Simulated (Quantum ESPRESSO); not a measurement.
# BP (F-43m): modes at Γ and the response to a field, part 2 of 4

Which modes does BP (F-43m) have at the zone centre?

Quantum ESPRESSO 7.5; DFT LDA, scalar-relativistic, plane waves, GBRV ultrasoft pseudopotentials.

So far. Step 2 (A first look): A gap of 1.3 eV opens on this mesh, so the crystal is taken as an insulator; the start stands at -4.8 GPa. Step 4 (Ground state): The cell stands at 0.02 GPa, close enough for phonons.

### Step 5. Zone-centre response

At q = 0 one unit cell holds all displacements; symmetry groups them into irreducible representations that are solved one by one. The response to a field gives ε∞ and the Born charges, which polar modes need.

File ph.in:

```
phonons
&inputph
   prefix = 'x'
   outdir = './tmp'
   fildyn = 'g.dyn'
   tr2_ph = 1.0d-18
   epsil = .true.
/
0.000000000000 0.000000000000 0.000000000000
```

Started as:

```sh
$ OMP_NUM_THREADS=1 mpirun -n 4 ph.x -nk 4 -in ph.in > ph.out
```

The log of the run:

```text
[banners, grids, parts of the stress and lines that vanish by symmetry left out]
[banner, memory and clock lines left out]
Program PHONON v.7.5

     ./tmp/x.save/

     IMPORTANT: XC functional enforced from input :
     Exchange-correlation= PZ
                           (   1   1   0   0   0   0   0)
     Any further DFT definition will be discarded
     Please, verify this is what you really want

     G-vector sticks info

     Reading collected, re-writing distributed wavefunctions in ./tmp/

     Number and degeneracy of irreps per q-point
       N         xq(1)         xq(2)         xq(3)   N irreps
       1   0.000000000   0.000000000   0.000000000       2
        3   3

     Calculation of q =    0.0000000   0.0000000   0.0000000

     phonons

     bravais-lattice index     =            2
     lattice parameter (alat)  =       8.4903  a.u.
     unit-cell volume          =     153.0037 (a.u.)^3
     number of atoms/cell      =            2
     number of atomic types    =            2
     kinetic-energy cut-off    =      50.0000  Ry
     charge density cut-off    =     400.0000  Ry
     convergence threshold     =      1.0E-18
     beta                      =       0.7000
     number of iterations used =            4
     Exchange-correlation= PZ
                           (   1   1   0   0   0   0   0)

     celldm(1)=    8.49025  celldm(2)=    0.00000  celldm(3)=    0.00000
     celldm(4)=    0.00000  celldm(5)=    0.00000  celldm(6)=    0.00000

     crystal axes: (cart. coord. in units of alat)
               a(1) = ( -0.5000  0.0000  0.5000 )
               a(2) = (  0.0000  0.5000  0.5000 )
               a(3) = ( -0.5000  0.5000  0.0000 )

     reciprocal axes: (cart. coord. in units 2 pi/alat)
               b(1) = ( -1.0000 -1.0000  1.0000 )
               b(2) = (  1.0000  1.0000  1.0000 )
               b(3) = ( -1.0000  1.0000 -1.0000 )

     Atoms inside the unit cell:

     Cartesian axes

     site n.  atom      mass           positions (alat units)
        1  B      10.8100   tau(    1) = (    0.00000    0.00000    0.00000  )
        2  P      30.9738   tau(    2) = (   -0.25000    0.25000    0.25000  )

     Computing dynamical matrix for
                    q = (   0.0000000   0.0000000   0.0000000 )

     25 Sym.Ops. (with q -> -q+G )

     G cutoff =  730.3675  (  20539 G-vectors)     FFT grid: ( 40, 40, 40)
     G cutoff =  365.1838  (   7391 G-vectors)  smooth grid: ( 27, 27, 27)
     number of k points=    72
                       cart. coord. in units 2pi/alat
        k(    1) = (   0.0000000   0.0000000   0.0000000), wk =   0.0011574
        k(    2) = (  -0.0833333   0.0833333  -0.0833333), wk =   0.0092593
        k(    3) = (  -0.1666667   0.1666667  -0.1666667), wk =   0.0092593
        [... further k-points left out ...]

     PseudoPot. # 1 for B  read from file:
     ./pseudo/B.upf
     Pseudo is Ultrasoft + core correction, Zval =  3.0
     Using radial grid of  781 points,  4 beta functions with:
                l(1) =   0
                l(2) =   0
                l(3) =   1
                l(4) =   1
     Q(r) pseudized with  8 coefficients,  rinner =    1.100   1.100   1.100

     PseudoPot. # 2 for P  read from file:
     ./pseudo/P.upf
     Pseudo is Ultrasoft + core correction, Zval =  5.0
     Using radial grid of  903 points,  6 beta functions with:
                l(1) =   0
                l(2) =   0
                l(3) =   1
                l(4) =   1
                l(5) =   2
                l(6) =   2
     Q(r) pseudized with  8 coefficients,  rinner =    1.300   1.300   1.300
                                                       1.300   1.300

     Mode symmetry, T_d (-43m)  point group:

     Electric field:
     Dielectric constant
     Born effective charges as d Force / d E

     Atomic displacements:
     There are    2 irreducible representations

     Representation     1      3 modes -  To be done

     Representation     2      3 modes -  To be done

     Alpha used in Ewald sum =   2.8000

     Electric Fields Calculation

      iter #   1   av.it.:   5.6
      thresh= 1.000E-02 alpha_mix =  0.700 |ddv_scf|^2 =  4.172E-08

      iter #   2   av.it.:  13.8
      thresh= 2.043E-05 alpha_mix =  0.700 |ddv_scf|^2 =  6.734E-10

      iter #   3   av.it.:  13.5
      thresh= 2.595E-06 alpha_mix =  0.700 |ddv_scf|^2 =  1.746E-11

      iter #   4   av.it.:  13.8
      thresh= 4.179E-07 alpha_mix =  0.700 |ddv_scf|^2 =  5.633E-14

      iter #   5   av.it.:  12.2
      thresh= 2.373E-08 alpha_mix =  0.700 |ddv_scf|^2 =  3.130E-15

      iter #   6   av.it.:  13.0
      thresh= 5.595E-09 alpha_mix =  0.700 |ddv_scf|^2 =  1.009E-17

      iter #   7   av.it.:  13.4
      thresh= 3.176E-10 alpha_mix =  0.700 |ddv_scf|^2 =  2.039E-19

     End of electric fields calculation

          Dielectric constant in cartesian axis

          (       9.213983815      -0.000000000       0.000000000 )
          (      -0.000000000       9.213983815      -0.000000000 )
          (       0.000000000      -0.000000000       9.213983815 )

          Effective charges (d Force / dE) in cartesian axis without acoustic sum rule applied (asr)

           atom    1  B     Mean Z*:       -0.63025
      Ex  (       -0.63025        0.00000       -0.00000 )
      Ey  (        0.00000       -0.63025       -0.00000 )
      Ez  (        0.00000        0.00000       -0.63025 )
           atom    2  P     Mean Z*:        0.62618
      Ex  (        0.62618       -0.00000       -0.00000 )
      Ey  (       -0.00000        0.62618        0.00000 )
      Ez  (       -0.00000        0.00000        0.62618 )

          Effective charges Sum: Mean:       -0.00408
             -0.00408       -0.00000        0.00000
             -0.00000       -0.00408        0.00000
             -0.00000        0.00000       -0.00408

          Effective charges (d Force / dE) in cartesian axis with asr applied:
           atom    1  B     Mean Z*:       -0.62821
      E*x (       -0.62821        0.00000        0.00000 )
      E*y (        0.00000       -0.62821       -0.00000 )
      E*z (        0.00000        0.00000       -0.62821 )
           atom    2  P     Mean Z*:        0.62821
      E*x (        0.62821       -0.00000       -0.00000 )
      E*y (       -0.00000        0.62821        0.00000 )
      E*z (       -0.00000        0.00000        0.62821 )

     Representation #   1 modes #   1   2   3

     Self-consistent Calculation

      iter #   1   av.it.:   6.6
      thresh= 1.000E-02 alpha_mix =  0.700 |ddv_scf|^2 =  2.861E-08

      iter #   2   av.it.:  14.1
      thresh= 1.692E-05 alpha_mix =  0.700 |ddv_scf|^2 =  1.063E-09

      iter #   3   av.it.:  13.7
      thresh= 3.260E-06 alpha_mix =  0.700 |ddv_scf|^2 =  6.616E-11

      iter #   4   av.it.:  13.7
      thresh= 8.134E-07 alpha_mix =  0.700 |ddv_scf|^2 =  1.021E-13

      iter #   5   av.it.:  13.9
      thresh= 3.195E-08 alpha_mix =  0.700 |ddv_scf|^2 =  4.193E-15

      iter #   6   av.it.:  14.0
      thresh= 6.475E-09 alpha_mix =  0.700 |ddv_scf|^2 =  1.345E-17

      iter #   7   av.it.:  14.0
      thresh= 3.668E-10 alpha_mix =  0.700 |ddv_scf|^2 =  5.438E-19

     End of self-consistent calculation

     Convergence has been achieved

     Representation #   2 modes #   4   5   6

     Self-consistent Calculation

      iter #   1   av.it.:   5.9
      thresh= 1.000E-02 alpha_mix =  0.700 |ddv_scf|^2 =  3.143E-08

      iter #   2   av.it.:  13.8
      thresh= 1.773E-05 alpha_mix =  0.700 |ddv_scf|^2 =  5.196E-10

      iter #   3   av.it.:  13.6
      thresh= 2.279E-06 alpha_mix =  0.700 |ddv_scf|^2 =  3.992E-11

      iter #   4   av.it.:  12.8
      thresh= 6.318E-07 alpha_mix =  0.700 |ddv_scf|^2 =  5.635E-14

      iter #   5   av.it.:  14.3
      thresh= 2.374E-08 alpha_mix =  0.700 |ddv_scf|^2 =  1.780E-15

      iter #   6   av.it.:  14.4
      thresh= 4.219E-09 alpha_mix =  0.700 |ddv_scf|^2 =  7.431E-18

      iter #   7   av.it.:  13.9
      thresh= 2.726E-10 alpha_mix =  0.700 |ddv_scf|^2 =  3.531E-19

     End of self-consistent calculation

     Convergence has been achieved

     Number of q in the star =    1
     List of q in the star:
          1   0.000000000   0.000000000   0.000000000

          Dielectric constant in cartesian axis

          (       9.213983815      -0.000000000       0.000000000 )
          (      -0.000000000       9.213983815      -0.000000000 )
          (       0.000000000      -0.000000000       9.213983815 )

          Effective charges (d Force / dE) in cartesian axis without acoustic sum rule applied (asr)

           atom    1  B     Mean Z*:       -0.63025
      Ex  (       -0.63025        0.00000       -0.00000 )
      Ey  (        0.00000       -0.63025       -0.00000 )
      Ez  (        0.00000        0.00000       -0.63025 )
           atom    2  P     Mean Z*:        0.62618
      Ex  (        0.62618       -0.00000       -0.00000 )
      Ey  (       -0.00000        0.62618        0.00000 )
      Ez  (       -0.00000        0.00000        0.62618 )

          Effective charges Sum: Mean:       -0.00408
             -0.00408       -0.00000        0.00000
             -0.00000       -0.00408        0.00000
             -0.00000        0.00000       -0.00408

          Effective charges (d Force / dE) in cartesian axis with asr applied:
           atom    1  B     Mean Z*:       -0.62821
      E*x (       -0.62821        0.00000        0.00000 )
      E*y (        0.00000       -0.62821       -0.00000 )
      E*z (        0.00000        0.00000       -0.62821 )
           atom    2  P     Mean Z*:        0.62821
      E*x (        0.62821       -0.00000       -0.00000 )
      E*y (       -0.00000        0.62821        0.00000 )
      E*z (       -0.00000        0.00000        0.62821 )

     Diagonalizing the dynamical matrix

     q = (    0.000000000   0.000000000   0.000000000 )

 **************************************************************************
     freq (    1) =      -0.210983 [THz] =      -7.037640 [cm-1]
     freq (    2) =      -0.210983 [THz] =      -7.037640 [cm-1]
     freq (    3) =      -0.210983 [THz] =      -7.037640 [cm-1]
     freq (    4) =      24.601761 [THz] =     820.626421 [cm-1]
     freq (    5) =      24.601761 [THz] =     820.626421 [cm-1]
     freq (    6) =      24.601761 [THz] =     820.626421 [cm-1]
 **************************************************************************

     Mode symmetry, T_d (-43m)  point group:

     freq (   1-   3) =         -7.0  [cm-1]   --> T_2  G_15 P_4   I+R
     freq (   4-   6) =        820.6  [cm-1]   --> T_2  G_15 P_4   I+R
```

Wall time 47 s (4 MPI ranks of Arm Neoverse V1, shared host).

This step gave:

| Quantity | Value |
| --- | --- |
| miss of the charge sum rule | 0.004070 e |
| largest acoustic frequency at the zone centre before the sum rule | -7.04 cm⁻¹ |
| highest optical zone-centre mode (no LO-TO term) | 820.6 cm⁻¹ |
| lowest optical zone-centre mode | 820.6 cm⁻¹ |
| mean high-frequency dielectric constant | 9.214 |
| largest Born charge in size (third of the trace) | 0.6302 e |

Born charge (rows field, columns displacement), before the sum rule (e), principal values of the symmetric part by kind of site:

| atom | atoms with these values | low | middle | high | mean |
| --- | --- | --- | --- | --- | --- |
| B1 | 1 | -0.6302 | -0.6302 | -0.6302 | -0.6302 |
| P2 | 1 | 0.6262 | 0.6262 | 0.6262 | 0.6262 |

In full for B1:

```
-0.6302  0.0000  0.0000
 0.0000 -0.6302  0.0000
 0.0000  0.0000 -0.6302
```

High-frequency dielectric tensor:

```
9.21 0.00 0.00
0.00 9.21 0.00
0.00 0.00 9.21
```

The acoustic modes at Γ come out as far as 7.0 cm⁻¹ from zero, where they should vanish, a small numerical error; the Born charges miss their sum rule by 0.0041 e, which is good.

### Step 6. Modes with the sum rule

A rigid shift of the crystal must cost nothing, but grids and finite bases break this; the acoustic sum rule is imposed before the matrix is diagonalised again. With Born charges the intensities follow, and the static dielectric tensor.

File dynmat.in:

```
&input
   fildyn = 'g.dyn'
   asr = 'simple'
   fileig = 'dynmat.eig'
   lperm = .true.
/
```

Started as:

```sh
$ dynmat.x -in dynmat.in > dynmat.out
```

The log of the run:

```text
[banner, memory and clock lines left out]
Program DYNMAT v.7.5

     Reading Dynamical Matrix from file g.dyn
     ...Force constants read
     ...epsilon and Z* read
     A direction for q was not specified:TO-LO splitting will be absent

     Polarizability (A^3 units)
     multiply by 0.267523 for Clausius-Mossotti correction
        14.820033   -0.000000    0.000000
        -0.000000   14.820033   -0.000000
         0.000000   -0.000000   14.820033

     IR activities are in (D/A)^2/amu units

# mode   [cm-1]    [THz]      IR
    1     -0.00   -0.0000    0.0000
    2      0.00    0.0000    0.0000
    3      0.00    0.0000    0.0000
    4    820.68   24.6034    1.1362
    5    820.68   24.6034    1.1362
    6    820.68   24.6034    1.1362

Electronic dielectric permittivity tensor (relative, adimensional)
         9.213984   -0.000000    0.000000
        -0.000000    9.213984   -0.000000
         0.000000   -0.000000    9.213984

 ... with zone-center polar mode contributions
         9.372681    0.000000    0.000000
         0.000000    9.372681    0.000000
         0.000000    0.000000    9.372681
```

Run time: 0.47 s. Hardware: 1 thread.

Read from the output:

- highest optical zone-centre mode (no LO-TO term): 820.7 cm⁻¹
- lowest optical zone-centre mode: 820.7 cm⁻¹
- mean static dielectric constant: 9.373

Unit eigenvectors of the mass-weighted matrix after the sum rule; no LO-TO term. The modes at Γ (shares of kinetic energy by element, %):

| mode | frequency (cm⁻¹) | symmetry | B % | P % |
| --- | --- | --- | --- | --- |
| 1 | 0.0 | acoustic | 26 | 74 |
| 2 | 0.0 | acoustic | 26 | 74 |
| 3 | 0.0 | acoustic | 26 | 74 |
| 4 | 820.7 | T2 | 74 | 26 |
| 5 | 820.7 | T2 | 74 | 26 |
| 6 | 820.7 | T2 | 74 | 26 |

Displacements in mode 5 (820.7 cm⁻¹), the largest set to 1:
```
B1   0.00  0.00  1.00
P2   0.00  0.00 -0.35
```

Degenerate modes summed, no LO-TO term. Infrared lines, with heights relative to the strongest:

| position (cm⁻¹) | lines merged | label | IR intensity, relative |
| --- | --- | --- | --- |
| 821 | 3 | T2 | 100 |

Static dielectric tensor (ions relaxed, fixed cell):

```
9.37 0.00 0.00
0.00 9.37 0.00
0.00 0.00 9.37
```

The rule moves no optical mode by more than 0.1 cm⁻¹.

### Step 7. The LO-TO splitting (1 0 0)

A longitudinal polar mode sets up a macroscopic field that stiffens it; the term hangs on the direction from which q goes to zero.

File dynmat.in:

```
&input
   fildyn = 'g.dyn'
   asr = 'simple'
   fileig = 'dynmat.eig'
   q(1) = 1.0
   q(2) = 0.0
   q(3) = 0.0
/
```

Started as:

```sh
$ dynmat.x -in dynmat.in > dynmat.out
```

The log of the run:

```text
[banner, memory and clock lines left out]
Program DYNMAT v.7.5

     Reading Dynamical Matrix from file g.dyn
     ...Force constants read
     ...epsilon and Z* read

     Polarizability (A^3 units)
     multiply by 0.267523 for Clausius-Mossotti correction
        14.820033   -0.000000    0.000000
        -0.000000   14.820033   -0.000000
         0.000000   -0.000000   14.820033

     IR activities are in (D/A)^2/amu units

# mode   [cm-1]    [THz]      IR
    1     -0.00   -0.0000    0.0000
    2      0.00    0.0000    0.0000
    3      0.00    0.0000    0.0000
    4    820.68   24.6034    1.1362
    5    820.68   24.6034    1.1362
    6    827.72   24.8144    1.1362
```

It took 0.47 s on 1 thread.

This step gave:

- highest mode moved by the LO-TO term: 827.7 cm⁻¹

Zone-centre frequencies as printed; negative means imaginary. Modes:

| mode | frequency (cm⁻¹) |
| --- | --- |
| 1 | 0 |
| 2 | 0 |
| 3 | 0 |
| 4 | 820.7 |
| 5 | 820.7 |
| 6 | 827.7 |

The field moves one mode, from 821 to 828 cm⁻¹; the others stay.

### Step 8. Ground state, volume × 0.94

Bonds stiffen under compression, so frequencies follow the volume; the atoms are not relaxed anew.

File scf.in:

```
&control
   calculation = 'scf'
   prefix = 'x'
   outdir = './tmp'
   pseudo_dir = './pseudo'
   tprnfor = .true.
   tstress = .true.
/
&system
   ibrav = 2
   celldm(1) = 8.3169332
   nat = 2
   ntyp = 2
   ecutwfc = 50.0
   ecutrho = 400.0
   occupations = 'fixed'
   nbnd = 6
/
&electrons
   conv_thr = 1.0d-12
   mixing_beta = 0.7
   electron_maxstep = 100
/
ATOMIC_SPECIES
 B      10.8100  B.upf
 P      30.9738  P.upf
ATOMIC_POSITIONS crystal
 B      0.000000000   0.000000000   0.000000000
 P      0.250000000   0.250000000   0.250000000
K_POINTS automatic
 12 12 12 0 0 0
```

Started as:

```sh
$ OMP_NUM_THREADS=1 mpirun -n 4 pw.x -nk 4 -in scf.in > scf.out
```

The log of the run:

```text
[banners, grids, parts of the stress and lines that vanish by symmetry left out]
[banner, memory and clock lines left out]
Program PWSCF v.7.5

[...]
kinetic-energy cutoff     =      50.0000  Ry
     charge density cutoff     =     400.0000  Ry
     scf convergence threshold =      1.0E-12
[...]
Exchange-correlation=  SLA  PZ   NOGX NOGC
                           (   1   1   0   0   0   0   0)
[...]
24 Sym. Ops. (no inversion) found
[...]
number of k points=    72
[...]
End of self-consistent calculation
[...]
highest occupied, lowest unoccupied level (ev):    10.2949   11.3592
!    total energy              =     -22.00684333 Ry
[...]
convergence has been achieved in  14 iterations
[...]
atom    1 type  1   force =    -0.00000000   -0.00000000    0.00000000
     atom    2 type  2   force =     0.00000000    0.00000000   -0.00000000
     Total force =     0.000000     Total SCF correction =     0.000000
[...]
total   stress  (Ry/bohr**3)                   (kbar)     P=      121.93
[...]
XML data file, charge density, pseudopotentials, collected wavefunctions
```

It took 4.7 s on 4 MPI ranks; 18 s of CPU time.

Read from the output:

| Item | Value |
| --- | --- |
| volume per atom | 10.66 Å³ |
| pressure | 12.19 GPa |
| gap on the k-mesh | 1.064 eV |

(Continued in part 3 of 4.)

[Host names and launcher messages were left out of these logs when they were recorded.]

[Logs are printed without paths, hosts, clocks, repeated set-up lines and the standing remarks that a program may print on its own settings, such as how far it seeks lower states.]

[Hosts, paths, dates, database ids (printed as entryN), source tags and the programs' standing remarks are cut or masked in the printed files.]
